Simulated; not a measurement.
# RaF2 (fluorite): zero-pressure volume and bulk modulus with RPBE + D4

What volume and stiffness does RPBE + D4 give for RaF2 (fluorite)?

Method: DFT RPBE + D4, scalar-relativistic, plane waves, PAW.

1 further run of the same task is left out (it didn't finish).

## 1. The starting structure

The structure is cubic, space group Fm-3m (No. 225). The conventional cell has a = 6.368 Å, b = 6.368 Å, c = 6.368 Å, α = 90.00°, β = 90.00°, γ = 90.00°. Ra (site symmetry m-3m) has 8 F at 2.76 Å as nearest neighbours. Around F (site symmetry -43m) lie 4 Ra at 2.76 Å.

As a file:

```cif
data_structure
_symmetry_space_group_name_H-M 'P 1'
_symmetry_Int_Tables_number 1
_cell_length_a 4.5029
_cell_length_b 4.5029
_cell_length_c 4.5029
_cell_angle_alpha 60.000
_cell_angle_beta 60.000
_cell_angle_gamma 60.000
_cell_volume 64.56
loop_
_atom_site_label
_atom_site_type_symbol
_atom_site_fract_x
_atom_site_fract_y
_atom_site_fract_z
_atom_site_occupancy
Ra1 Ra 0.00000 0.00000 0.00000 1
F1 F 0.25000 0.25000 0.25000 1
F2 F 0.75000 0.75000 0.75000 1
```

At PBE, an earlier run found 1.87 GPa for this cell of 21.519 Å³/atom (6×6×6 mesh), gap on the mesh 6.09 eV.

## 2. At the given cell

Contents of input.yaml:

```yaml
crystal:
  lattice:
    - [0.0, 3.1840005424, 3.1840005424]
    - [3.1840005424, 0.0, 3.1840005424]
    - [3.1840005424, 3.1840005424, 0.0]
  atoms:
    - { symbol: Ra, position: [0.0, 0.0, 0.0] }
    - { symbol: F, position: [0.25, 0.25, 0.25] }
    - { symbol: F, position: [0.75, 0.75, 0.75] }
basis:
  ecutwfc: 600
  ecutrho_ratio: 5
kpoints:
  mp_grid: { grid: [6, 6, 6] }
hamiltonian:
  xc: rpbe
  dispersion: d4
scf:
  occupations: { method: gaussian, width: 0.05 }
output:
  forces: true
  stress: true
  eigenvalues: true
```

Launch:

```sh
dft run input.yaml --threads 4 --pin off --max-ram 6144MiB --backend cpu --events-out ev --progress --plain --runs-dir out
```

Log (excerpt; [...] marks lines left out):

```text
Warning: RAYON_NUM_THREADS=4 ignored (pool sized by the plan → 4); use --threads N
[...]
Pseudopotentials: kind: paw
Pseudopotential: Ra, paw, valence charge 20, recommended cutoff 540 eV (normal), Ra.paw
Pseudopotential: F, paw, valence charge 7, recommended cutoff 420 eV (normal), F.paw
Functional definition: RPBE
[...]
Crystal: 3 atoms, lattice volume = 64.558 Å³
Basis set: ecut = 600 eV, 2109 PW (Γ), exchange–correlation on 90×90×90 points (8 copies of the dense FFT grid, shifted against one another)
Bands: 21, of which v1, the nominal top of the filled ones, is band 17 counted from 1 (16 counted from 0)
Symmetry: 48 space group operations
Space group: Fm-3m (ITA 225), of the structure as read, at distance tolerance 4.0e-5 Å
k-points: 16 of 216
[...]
SCF iter   1: F=—  HF=-17010.626862 eV  |F-HF|=—  |Δ(HF+E_count)|=         —  Δρ=2.12e-1  dr2=2.79e1  ethr=3.10e-3  ⟨swp⟩=9.9  Hψ=2276  notcnv=0
[...]
SCF iter   9: F=-17003.242779 eV  HF=-17003.242779 eV  |F-HF|=1.31e-8  |Δ(HF+E_count)|=   7.84e-8  Δρ=4.75e-6  dr2=1.56e-8  ethr=2.94e-10  ⟨swp⟩=8.0  Hψ=2001  notcnv=0
[...]
SCF converged after 9 iterations
Free energy (F): -17003.242779 eV
[...]
E sigma→0 (E₀):  -17003.242779 eV
Fermi energy:    8.127380 eV
[...]
--- Forces (eV/Å), atoms counted from 1 ---
  atom   1  Ra    -0.00000000     0.00000000     0.00000000
  atom   2  F     -0.00000000    -0.00000000     0.00000000
  atom   3  F     -0.00000000    -0.00000000    -0.00000000
[...]
--- Stress (GPa, compression-positive) ---
        2.689239      -0.000000       0.000000
       -0.000000       2.689239      -0.000000
        0.000000       0.000000       2.689239
  P = ⅓ Tr σ = 2.6892 GPa (26.892 kbar)
--- Band table (eV; the first three rows and the last of 16) ---
  k-point 0: bands = ["-53.7222", "-53.7222", "-53.7177", "-53.7177", "-53.7177", "-19.8872", "-14.2059", "-14.1567", "-1.4454", "-1.4454", "-1.4454", "3.5521", "3.5521", "3.5521", "4.8069", "4.8069", "4.8069", "11.3133", "14.8780", "14.8780", "16.9729"]
[...]
```

It took 0.92 s on 4 threads of Arm Neoverse V2, shared host; peak memory 0.48 GiB.

This gives: volume 21.519 Å³/atom, pressure 2.69 GPa, gap on the mesh 6.37 eV.

## 3. Stepping to 21.905 Å³/atom

input.yaml, as its differences from that of step 2:

```diff
@@ -2,5 +2,5 @@
   lattice:
-    - [0.0, 3.1840005424, 3.1840005424]
-    - [3.1840005424, 0.0, 3.1840005424]
-    - [3.1840005424, 3.1840005424, 0.0]
+    - [0.0, 3.2029158099, 3.2029158099]
+    - [3.2029158099, 0.0, 3.2029158099]
+    - [3.2029158099, 3.2029158099, 0.0]
   atoms:
```

Launch:

```sh
dft run input.yaml --threads 4 --pin off --max-ram 6144MiB --backend cpu --events-out ev --progress --plain --runs-dir out
```

Log (excerpt; [...] marks lines left out):

```text
Warning: RAYON_NUM_THREADS=4 ignored (pool sized by the plan → 4); use --threads N
[...]
[... 4 set-up lines as earlier in the session ...]
[...]
Crystal: 3 atoms, lattice volume = 65.715 Å³
Basis set: ecut = 600 eV, 2133 PW (Γ), exchange–correlation on 90×90×90 points (8 copies of the dense FFT grid, shifted against one another)
Bands: 21, of which v1, the nominal top of the filled ones, is band 17 counted from 1 (16 counted from 0)
[... 2 set-up lines as earlier in the session ...]
k-points: 16 of 216
[...]
SCF iter   1: F=—  HF=-17010.700414 eV  |F-HF|=—  |Δ(HF+E_count)|=         —  Δρ=2.12e-1  dr2=2.84e1  ethr=3.10e-3  ⟨swp⟩=10.4  Hψ=2277  notcnv=0
[...]
SCF iter   9: F=-17003.258607 eV  HF=-17003.258607 eV  |F-HF|=1.27e-8  |Δ(HF+E_count)|=   5.58e-8  Δρ=4.59e-6  dr2=1.56e-8  ethr=2.94e-10  ⟨swp⟩=8.8  Hψ=2043  notcnv=0
[...]
SCF converged after 9 iterations
Free energy (F): -17003.258607 eV
[...]
E sigma→0 (E₀):  -17003.258607 eV
Fermi energy:    7.899813 eV
[...]
--- Forces (eV/Å), atoms counted from 1 ---
  atom   1  Ra    -0.00000000    -0.00000000     0.00000000
  atom   2  F      0.00000000     0.00000000     0.00000000
  atom   3  F      0.00000000    -0.00000000     0.00000000
[...]
--- Stress (GPa, compression-positive) ---
        1.707511       0.000000      -0.000000
       -0.000000       1.707511      -0.000000
       -0.000000       0.000000       1.707511
  P = ⅓ Tr σ = 1.7075 GPa (17.075 kbar)
--- Band table (eV; the first three rows and the last of 16) ---
  k-point 0: bands = ["-54.0028", "-54.0028", "-53.9982", "-53.9982", "-53.9982", "-20.1410", "-14.3711", "-14.3137", "-1.7036", "-1.7036", "-1.7036", "3.4166", "3.4166", "3.4166", "4.6294", "4.6294", "4.6294", "11.0519", "14.6197", "14.6197", "16.6429"]
[...]
```

Wall time 0.95 s (4 threads of Arm Neoverse V2, shared host); peak memory 0.48 GiB.

In short: volume 21.905 Å³/atom, pressure 1.71 GPa, gap on the mesh 6.31 eV.

## 4. Stepping to 22.680 Å³/atom

input.yaml, as its differences from that of step 3:

```diff
@@ -2,5 +2,5 @@
   lattice:
-    - [0.0, 3.2029158099, 3.2029158099]
-    - [3.2029158099, 0.0, 3.2029158099]
-    - [3.2029158099, 3.2029158099, 0.0]
+    - [0.0, 3.2402398751, 3.2402398751]
+    - [3.2402398751, 0.0, 3.2402398751]
+    - [3.2402398751, 3.2402398751, 0.0]
   atoms:
```

Launch:

```sh
dft run input.yaml --threads 4 --pin off --max-ram 6144MiB --backend cpu --events-out ev --progress --plain --runs-dir out
```

Log (excerpt; [...] marks lines left out):

```text
Warning: RAYON_NUM_THREADS=4 ignored (pool sized by the plan → 4); use --threads N
[...]
[... 4 set-up lines as earlier in the session ...]
[...]
Crystal: 3 atoms, lattice volume = 68.040 Å³
Basis set: ecut = 600 eV, 2229 PW (Γ), exchange–correlation on 90×90×90 points (8 copies of the dense FFT grid, shifted against one another)
Bands: 21, of which v1, the nominal top of the filled ones, is band 17 counted from 1 (16 counted from 0)
[... 1 set-up line as earlier in the session ...]
Space group: Fm-3m (ITA 225), of the structure as read, at distance tolerance 4.1e-5 Å
k-points: 16 of 216
[...]
SCF iter   1: F=—  HF=-17010.822625 eV  |F-HF|=—  |Δ(HF+E_count)|=         —  Δρ=2.12e-1  dr2=2.94e1  ethr=3.10e-3  ⟨swp⟩=10.6  Hψ=2347  notcnv=0
[...]
SCF iter   9: F=-17003.270614 eV  HF=-17003.270614 eV  |F-HF|=1.62e-8  |Δ(HF+E_count)|=   6.33e-8  Δρ=5.14e-6  dr2=2.01e-8  ethr=2.94e-10  ⟨swp⟩=8.9  Hψ=2058  notcnv=0
[...]
SCF converged after 9 iterations
Free energy (F): -17003.270614 eV
[...]
E sigma→0 (E₀):  -17003.270614 eV
Fermi energy:    7.469343 eV
[...]
--- Forces (eV/Å), atoms counted from 1 ---
  atom   1  Ra    -0.00000000     0.00000000     0.00000000
  atom   2  F     -0.00000000     0.00000000    -0.00000000
  atom   3  F      0.00000000    -0.00000000     0.00000000
[...]
--- Stress (GPa, compression-positive) ---
        0.004010       0.000000       0.000000
        0.000000       0.004010      -0.000000
        0.000000      -0.000000       0.004010
  P = ⅓ Tr σ = 0.0040 GPa (0.040 kbar)
--- Band table (eV; the first three rows and the last of 16) ---
  k-point 0: bands = ["-54.5404", "-54.5404", "-54.5356", "-54.5356", "-54.5356", "-20.6325", "-14.6816", "-14.6120", "-2.2006", "-2.2006", "-2.2006", "3.1587", "3.1587", "3.1587", "4.2933", "4.2933", "4.2933", "10.5539", "14.1242", "14.1242", "16.0136"]
[...]
```

It took 0.96 s on 4 threads of Arm Neoverse V2, shared host; peak memory 0.49 GiB.

This gives: volume 22.680 Å³/atom, pressure 0.00 GPa, gap on the mesh 6.17 eV.

## 5. Volume × 0.98 of the new zero

input.yaml, as its differences from that of step 4:

```diff
@@ -2,5 +2,5 @@
   lattice:
-    - [0.0, 3.2402398751, 3.2402398751]
-    - [3.2402398751, 0.0, 3.2402398751]
-    - [3.2402398751, 3.2402398751, 0.0]
+    - [0.0, 3.2184926435, 3.2184926435]
+    - [3.2184926435, 0.0, 3.2184926435]
+    - [3.2184926435, 3.2184926435, 0.0]
   atoms:
```

Launch:

```sh
dft run input.yaml --threads 4 --pin off --max-ram 6144MiB --backend cpu --events-out ev --progress --plain --runs-dir out
```

Log (excerpt; [...] marks lines left out):

```text
Warning: RAYON_NUM_THREADS=4 ignored (pool sized by the plan → 4); use --threads N
[...]
[... 4 set-up lines as earlier in the session ...]
[...]
Crystal: 3 atoms, lattice volume = 66.679 Å³
Basis set: ecut = 600 eV, 2229 PW (Γ), exchange–correlation on 90×90×90 points (8 copies of the dense FFT grid, shifted against one another)
Bands: 21, of which v1, the nominal top of the filled ones, is band 17 counted from 1 (16 counted from 0)
[... 2 set-up lines as earlier in the session ...]
k-points: 16 of 216
[...]
SCF iter   1: F=—  HF=-17010.754946 eV  |F-HF|=—  |Δ(HF+E_count)|=         —  Δρ=2.12e-1  dr2=2.88e1  ethr=3.10e-3  ⟨swp⟩=10.2  Hψ=2304  notcnv=0
[...]
SCF iter   9: F=-17003.266599 eV  HF=-17003.266599 eV  |F-HF|=1.59e-8  |Δ(HF+E_count)|=   7.60e-8  Δρ=5.19e-6  dr2=1.94e-8  ethr=2.94e-10  ⟨swp⟩=8.4  Hψ=1994  notcnv=0
[...]
SCF converged after 9 iterations
Free energy (F): -17003.266599 eV
[...]
E sigma→0 (E₀):  -17003.266599 eV
Fermi energy:    7.717189 eV
[...]
--- Forces (eV/Å), atoms counted from 1 ---
  atom   1  Ra    -0.00000000    -0.00000000    -0.00000000
  atom   2  F     -0.00000000    -0.00000000     0.00000000
  atom   3  F     -0.00000000     0.00000000    -0.00000000
[...]
--- Stress (GPa, compression-positive) ---
        0.960572      -0.000000       0.000000
        0.000000       0.960572       0.000000
        0.000000       0.000000       0.960572
  P = ⅓ Tr σ = 0.9606 GPa (9.606 kbar)
--- Band table (eV; the first three rows and the last of 16) ---
  k-point 0: bands = ["-54.2297", "-54.2297", "-54.2250", "-54.2250", "-54.2250", "-20.3477", "-14.5031", "-14.4400", "-1.9130", "-1.9130", "-1.9130", "3.3075", "3.3075", "3.3075", "4.4868", "4.4868", "4.4868", "10.8412", "14.4106", "14.4106", "16.3768"]
[...]
```

Wall time 0.96 s (4 threads of Arm Neoverse V2, shared host); peak memory 0.49 GiB.

In short: volume 22.226 Å³/atom, pressure 0.96 GPa, mesh gap 6.25 eV.

## 6. Volume × 1.02 of the new zero

input.yaml, as its differences from that of step 5:

```diff
@@ -2,5 +2,5 @@
   lattice:
-    - [0.0, 3.2184926435, 3.2184926435]
-    - [3.2184926435, 0.0, 3.2184926435]
-    - [3.2184926435, 3.2184926435, 0.0]
+    - [0.0, 3.2616990427, 3.2616990427]
+    - [3.2616990427, 0.0, 3.2616990427]
+    - [3.2616990427, 3.2616990427, 0.0]
   atoms:
```

Launch:

```sh
dft run input.yaml --threads 4 --pin off --max-ram 6144MiB --backend cpu --events-out ev --progress --plain --runs-dir out
```

Log (excerpt; [...] marks lines left out):

```text
Warning: RAYON_NUM_THREADS=4 ignored (pool sized by the plan → 4); use --threads N
[...]
[... 4 set-up lines as earlier in the session ...]
[...]
Crystal: 3 atoms, lattice volume = 69.400 Å³
Basis set: ecut = 600 eV, 2277 PW (Γ), exchange–correlation on 90×90×90 points (8 copies of the dense FFT grid, shifted against one another)
Bands: 21, of which v1, the nominal top of the filled ones, is band 17 counted from 1 (16 counted from 0)
[... 2 set-up lines as earlier in the session ...]
k-points: 16 of 216
[...]
SCF iter   1: F=—  HF=-17010.880175 eV  |F-HF|=—  |Δ(HF+E_count)|=         —  Δρ=2.12e-1  dr2=2.99e1  ethr=3.10e-3  ⟨swp⟩=10.2  Hψ=2274  notcnv=0
[...]
SCF iter   9: F=-17003.266965 eV  HF=-17003.266965 eV  |F-HF|=1.50e-8  |Δ(HF+E_count)|=   5.03e-8  Δρ=4.94e-6  dr2=1.80e-8  ethr=2.94e-10  ⟨swp⟩=8.8  Hψ=1963  notcnv=0
[...]
SCF converged after 9 iterations
Free energy (F): -17003.266965 eV
[...]
E sigma→0 (E₀):  -17003.266965 eV
Fermi energy:    7.232412 eV
[...]
--- Forces (eV/Å), atoms counted from 1 ---
  atom   1  Ra    -0.00000000    -0.00000000    -0.00000000
  atom   2  F     -0.00000000     0.00000000     0.00000000
  atom   3  F     -0.00000000     0.00000000     0.00000000
[...]
--- Stress (GPa, compression-positive) ---
       -0.848784       0.000000       0.000000
        0.000000      -0.848784      -0.000000
        0.000000      -0.000000      -0.848784
  P = ⅓ Tr σ = -0.8488 GPa (-8.488 kbar)
--- Band table (eV; the first three rows and the last of 16) ---
  k-point 0: bands = ["-54.8403", "-54.8403", "-54.8354", "-54.8354", "-54.8354", "-20.9091", "-14.8513", "-14.7769", "-2.4790", "-2.4790", "-2.4790", "3.0161", "3.0161", "3.0161", "4.1084", "4.1084", "4.1084", "10.2778", "13.8476", "13.8476", "15.6643"]
[...]
```

Wall time 0.97 s (4 threads of Arm Neoverse V2, shared host); peak memory 0.49 GiB.

This gives: volume 23.133 Å³/atom, pressure -0.85 GPa, gap on the mesh 6.09 eV.

## 7. Volume × 0.96 of the new zero

input.yaml, as its differences from that of step 6:

```diff
@@ -2,5 +2,5 @@
   lattice:
-    - [0.0, 3.2616990427, 3.2616990427]
-    - [3.2616990427, 0.0, 3.2616990427]
-    - [3.2616990427, 3.2616990427, 0.0]
+    - [0.0, 3.1964474815, 3.1964474815]
+    - [3.1964474815, 0.0, 3.1964474815]
+    - [3.1964474815, 3.1964474815, 0.0]
   atoms:
```

Launch:

```sh
dft run input.yaml --threads 4 --pin off --max-ram 6144MiB --backend cpu --events-out ev --progress --plain --runs-dir out
```

Log (excerpt; [...] marks lines left out):

```text
Warning: RAYON_NUM_THREADS=4 ignored (pool sized by the plan → 4); use --threads N
[...]
[... 4 set-up lines as earlier in the session ...]
[...]
Crystal: 3 atoms, lattice volume = 65.318 Å³
Basis set: ecut = 600 eV, 2133 PW (Γ), exchange–correlation on 90×90×90 points (8 copies of the dense FFT grid, shifted against one another)
Bands: 21, of which v1, the nominal top of the filled ones, is band 17 counted from 1 (16 counted from 0)
[... 2 set-up lines as earlier in the session ...]
k-points: 16 of 216
[...]
SCF iter   1: F=—  HF=-17010.676218 eV  |F-HF|=—  |Δ(HF+E_count)|=         —  Δρ=2.12e-1  dr2=2.82e1  ethr=3.10e-3  ⟨swp⟩=10.1  Hψ=2293  notcnv=0
[...]
SCF iter   9: F=-17003.253972 eV  HF=-17003.253972 eV  |F-HF|=1.31e-8  |Δ(HF+E_count)|=   6.01e-8  Δρ=4.68e-6  dr2=1.59e-8  ethr=2.94e-10  ⟨swp⟩=8.3  Hψ=2029  notcnv=0
[...]
SCF converged after 9 iterations
Free energy (F): -17003.253972 eV
[...]
E sigma→0 (E₀):  -17003.253972 eV
Fermi energy:    7.976909 eV
[...]
--- Forces (eV/Å), atoms counted from 1 ---
  atom   1  Ra    -0.00000000     0.00000000    -0.00000000
  atom   2  F     -0.00000000     0.00000000    -0.00000000
  atom   3  F     -0.00000000    -0.00000000    -0.00000000
[...]
--- Stress (GPa, compression-positive) ---
        2.033756       0.000000       0.000000
        0.000000       2.033756      -0.000000
       -0.000000      -0.000000       2.033756
  P = ⅓ Tr σ = 2.0338 GPa (20.338 kbar)
--- Band table (eV; the first three rows and the last of 16) ---
  k-point 0: bands = ["-53.9075", "-53.9075", "-53.9029", "-53.9029", "-53.9029", "-20.0546", "-14.3152", "-14.2604", "-1.6158", "-1.6158", "-1.6158", "3.4625", "3.4625", "3.4625", "4.6895", "4.6895", "4.6895", "11.1406", "14.7075", "14.7075", "16.7549"]
[...]
```

It took 0.96 s on 4 threads of Arm Neoverse V2, shared host; peak memory 0.48 GiB.

This gives: volume 21.773 Å³/atom, pressure 2.03 GPa, gap on the mesh 6.33 eV.

(Part 1 of 2 ends here.)
